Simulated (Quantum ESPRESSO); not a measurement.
# PdS (Fm-3m) in Quantum ESPRESSO: further runs, part 2 of 2

Quantum ESPRESSO 7.5. The steps go on from the part before.

## Step 4: Single point, PBEsol+U, collinear spin, zero start

The input, pw.in:

```
&CONTROL
  calculation = 'scf'
  prefix = 'pwscf'
  outdir = './tmp'
  pseudo_dir = './pseudo'
  tprnfor = .true.
  disk_io = 'low'
/
&SYSTEM
  ibrav = 0
  nat = 2
  ntyp = 2
  ecutwfc = 45
  ecutrho = 360
  nbnd = 21
  occupations = 'smearing'
  smearing = 'gaussian'
  degauss = 0.00367493
  nspin = 2
  starting_magnetization(1) = 0
  starting_magnetization(2) = 0
  tot_magnetization = 0
  nosym = .true.
  starting_ns_eigenvalue(1,1,1) = 0
  starting_ns_eigenvalue(2,1,1) = 1
  starting_ns_eigenvalue(3,1,1) = 1
  starting_ns_eigenvalue(4,1,1) = 1
  starting_ns_eigenvalue(5,1,1) = 1
  starting_ns_eigenvalue(1,2,1) = 0
  starting_ns_eigenvalue(2,2,1) = 1
  starting_ns_eigenvalue(3,2,1) = 1
  starting_ns_eigenvalue(4,2,1) = 1
  starting_ns_eigenvalue(5,2,1) = 1
/
&ELECTRONS
  conv_thr = 8d-08
  electron_maxstep = 120
  mixing_beta = 0.3
  mixing_ndim = 12
  mixing_fixed_ns = 5
/
ATOMIC_SPECIES
Pd   106.4200 pd_pbesol_v1.4.uspp.F.UPF
S     32.0600 s_pbesol_v1.4.uspp.F.UPF
CELL_PARAMETERS angstrom
   0.0000000000    2.7279475400    2.7279475400
   2.7279475400    0.0000000000    2.7279475400
   2.7279475400    2.7279475400    0.0000000000
ATOMIC_POSITIONS crystal
Pd     0.5000000000    0.5000000000    0.5000000000
S      0.0000000000    0.0000000000    0.0000000000
K_POINTS automatic
3 3 3 0 0 0
HUBBARD {ortho-atomic}
U Pd-4d 5.0
```

The input, pp_density.in:

```
&INPUTPP
  prefix = 'pwscf'
  outdir = './tmp'
  filplot = 'density.dat'
  plot_num = 0
/
&PLOT
  nfile = 1
  filepp(1) = 'density.dat'
  iflag = 3
  output_format = 6
  fileout = 'density.cube'
/
```

The input, pp_potential.in:

```
&INPUTPP
  prefix = 'pwscf'
  outdir = './tmp'
  filplot = 'potential.dat'
  plot_num = 11
/
&PLOT
  nfile = 1
  filepp(1) = 'potential.dat'
  iflag = 3
  output_format = 6
  fileout = 'potential.cube'
/
```

The input, pp_spin.in:

```
&INPUTPP
  prefix = 'pwscf'
  outdir = './tmp'
  filplot = 'spin.dat'
  plot_num = 6
/
&PLOT
  nfile = 1
  filepp(1) = 'spin.dat'
  iflag = 3
  output_format = 6
  fileout = 'spin.cube'
/
```

Potentials or basis: GBRV 1.5 PBEsol.

On the command line:

```
> OMP_NUM_THREADS=1 pw.x -in pw.in > pw.out
> OMP_NUM_THREADS=1 pp.x -in pp_density.in > pp_density.out
> OMP_NUM_THREADS=1 pp.x -in pp_potential.in > pp_potential.out
> OMP_NUM_THREADS=1 pp.x -in pp_spin.in > pp_spin.out
```

pw.out:

```text
This program is part of the open-source Quantum ESPRESSO suite
     for quantum simulation of materials; please cite
         "P. Giannozzi et al., J. Phys.:Condens. Matter 21 395502 (2009);
         "P. Giannozzi et al., J. Phys.:Condens. Matter 29 465901 (2017);
         "P. Giannozzi et al., J. Chem. Phys. 152 154105 (2020);
     in publications or presentations arising from this work. More details at

     G-vector sticks info
     --------------------
     sticks:   dense  smooth     PW     G-vecs:    dense   smooth      PW
     Sum        1309     661    199                31415    11191    1837

     Using Slab Decomposition

     bravais-lattice index     =            0
     lattice parameter (alat)  =       7.2904  a.u.
     unit-cell volume          =     273.9900 (a.u.)^3
     number of atoms/cell      =            2
     number of atomic types    =            2
     number of electrons       =        22.00 (up:  11.00, down:  11.00)
     number of Kohn-Sham states=           21
     kinetic-energy cutoff     =      45.0000  Ry
     charge density cutoff     =     360.0000  Ry
     scf convergence threshold =      8.0E-08
     mixing beta               =       0.3000
     number of iterations used =           12  plain     mixing
     Exchange-correlation= SLA  PW   PSX  PSC
                           (   1   4  10   8   0   0   0)
     Hubbard projectors: ortho-atomic
     Hubbard parameters of DFT+U (Dudarev formulation) in eV:
     U(Pd-4d) =  5.0000

     Internal variables: lda_plus_u =T, lda_plus_u_kind = 0

[... 819 lines left out ...]

          k = 0.4714 0.0000-0.0000 (  1379 PWs)   bands (ev):
[... 61 lines left out ...]
   -39.8636 -39.8573 -39.8565  -3.6889   3.7095   4.2826   4.4661   5.5131
     5.6995   6.5517   7.1675   8.8910  13.4459  16.0111  17.0867  17.9473
    20.9105  21.3218  25.1563  26.6266  26.8581

 ------ SPIN DOWN ----------

          k = 0.0000 0.0000 0.0000 (  1411 PWs)   bands (ev):

   -39.8572 -39.8563 -39.8529  -4.5560   4.8731   4.8731   4.8743   5.6318
     5.6743   7.4261   7.4263   7.4284  10.9735  19.1634  19.1635  19.1636
    20.3474  22.1913  22.1942  22.6992  22.6995

          k = 0.2357 0.2357-0.2357 (  1399 PWs)   bands (ev):

   -39.8613 -39.8575 -39.8545  -3.9224   3.5120   4.2984   4.3198   5.4430
     5.4522   6.3340   9.3467   9.3614  13.2530  16.6244  16.7165  16.7177
    20.8714  20.8717  21.6821  26.2686  27.7961

          k = 0.2357-0.2357 0.2357 (  1399 PWs)   bands (ev):

   -39.8613 -39.8575 -39.8545  -3.9224   3.5121   4.2983   4.3199   5.4430
     5.4521   6.3340   9.3465   9.3614  13.2531  16.6245  16.7165  16.7176
    20.8714  20.8719  21.6821  26.2687  27.7961

          k = 0.4714 0.0000-0.0000 (  1379 PWs)   bands (ev):
[... 61 lines left out ...]
   -39.8619 -39.8602 -39.8556  -3.6904   3.7075   4.2821   4.4824   5.5132
     5.6933   6.5510   7.1510   8.9019  13.4457  16.0113  17.0861  17.9484
    20.9102  21.3221  25.1555  26.6260  26.8588

     the spin up/dw Fermi energies are     8.8468    8.8466 ev

!    total energy              =    -222.51088811 Ry
     estimated scf accuracy    <       0.00000007 Ry
     smearing contrib. (-TS)   =      -0.00034889 Ry
     internal energy E=F+TS    =    -222.51053922 Ry

     The total energy is F=E-TS. E is the sum of the following terms:
     one-electron contribution =     -90.56929469 Ry
     hartree contribution      =      57.36497997 Ry
     xc contribution           =     -39.28002376 Ry
     ewald contribution        =    -150.14416085 Ry
     Hubbard energy            =       0.11796011 Ry

     total magnetization       =    -0.00 Bohr mag/cell
     absolute magnetization    =     0.01 Bohr mag/cell

     convergence has been achieved in  45 iterations

     negative rho (up, down):  3.826E-02 3.826E-02

     Forces acting on atoms (cartesian axes, Ry/au):

     atom    1 type  1   force =     0.00000261   -0.00000131    0.00000253
     atom    2 type  2   force =    -0.00000261    0.00000131   -0.00000253

     Total force =     0.000005     Total SCF correction =     0.000060
     SCF correction compared to forces is large: reduce conv_thr to get better values

=------------------------------------------------------------------------------=
   JOB DONE.
=------------------------------------------------------------------------------=
```

Run time: 57 s. Hardware: 1 thread of Arm Neoverse V2, shared host; peak memory 0.17 GiB.

Results:

- Free energy: -3027.4149 eV
- Net moment: 0.00 μB per cell
- Absolute moment: 0.01 μB per cell
- Valence electrons inside the program's atomic spheres: Pd 14.29; S 4.58

Eigenvalues of the final occupation matrices:
```csv
site,spin,trace,eigenvalues
Pd 1 4d,1,4.61,0.82 0.82 0.99 0.99 0.99
Pd 1 4d,2,4.61,0.82 0.82 0.99 0.99 0.99
```

Caveat: the k mesh is coarse (spacing up to 0.66 Å⁻¹), so the values aren't converged; the total moment is fixed, so each spin has its own Fermi level.

## Step 5: Single point, PBEsol+U, collinear spin, ferromagnetic start

Changes to pw.in since step 4:

```diff
@@ -6,3 +6,3 @@
   tprnfor = .true.
-  disk_io = 'low'
+  disk_io = 'nowf'
 /
@@ -19,7 +19,6 @@
   nspin = 2
-  starting_magnetization(1) = 0
+  starting_magnetization(1) = 0.125
   starting_magnetization(2) = 0
-  tot_magnetization = 0
   nosym = .true.
-  starting_ns_eigenvalue(1,1,1) = 0
+  starting_ns_eigenvalue(1,1,1) = 1
   starting_ns_eigenvalue(2,1,1) = 1
@@ -29,3 +28,3 @@
   starting_ns_eigenvalue(1,2,1) = 0
-  starting_ns_eigenvalue(2,2,1) = 1
+  starting_ns_eigenvalue(2,2,1) = 0
   starting_ns_eigenvalue(3,2,1) = 1
@@ -39,3 +38,3 @@
   mixing_ndim = 12
-  mixing_fixed_ns = 5
+  mixing_fixed_ns = 12
 /
@@ -54,2 +53,2 @@
 HUBBARD {ortho-atomic}
-U Pd-4d 5.0
+U Pd-4d 3.0
```

On the command line:

```
> OMP_NUM_THREADS=1 pw.x -in pw.in > pw.out
```

It took 80 s on 1 thread of Arm Neoverse V2, shared host; peak memory 0.17 GiB.

It converged, with:

- Free energy: -3028.0798 eV
- Band gap on the k mesh: none (metal or under the smearing width)
- Net moment: 0.07 μB per cell
- Absolute moment: 0.07 μB per cell
- Site moments: Pd +0.04; S +0.02 μB
- Valence electrons inside the program's atomic spheres: Pd 14.25; S 4.61

Levels at points of the mesh, in eV from the Fermi level:
Spin up:
| k point | band 9 | band 10 | band 11 | band 12 | band 13 | band 14 |
| --- | --- | --- | --- | --- | --- | --- |
| (0.00, 0.00, 0.00) | -2.98 | -1.52 | -1.52 | -1.52 | 1.93 | 10.13 |
Spin down:
```
           k point  band 9  band 10  band 11  band 12  band 13  band 14
(0.00, 0.00, 0.00)   -2.88    -1.49    -1.49    -1.49     1.94    10.15
```

Eigenvalues of the final occupation matrices:
```
   site  spin  trace               eigenvalues
Pd 1 4d     1   4.60  0.81 0.81 0.99 0.99 0.99
Pd 1 4d     2   4.56  0.79 0.80 0.99 0.99 0.99
```

Caveat: the k mesh is coarse (spacing up to 0.66 Å⁻¹), so the values aren't converged.

## Step 6: Overview

| spin | U | fixed moment (μB) | magnetic state asked for | moments locked | iterations with occupations held | moment (μB) |
| --- | --- | --- | --- | --- | --- | --- |
| collinear, ferromagnetic start | Pd d U = 5 eV | 2.0 | fm | total | - | 2.00 |
| collinear, zero start | Pd d U = 5 eV | 0.0 | nm_spin | total | 5 | 0.00 |
| collinear, ferromagnetic start | Pd d U = 3 eV | - | free | none | 12 | 0.07 |

Alike in all rows: task single point; level PBEsol+U; potentials or basis GBRV 1.5 PBEsol; cell as given; k mesh 3 × 3 × 3; cutoff (eV) 612; smearing gaussian 0.05 eV; the mesh is coarse, so values aren't converged.

Caveats: all runs use coarse meshes; the total moment is fixed, so each spin has its own Fermi level (some runs).

Total energies depend on the potentials used, so only differences within one code and one set of settings carry meaning.
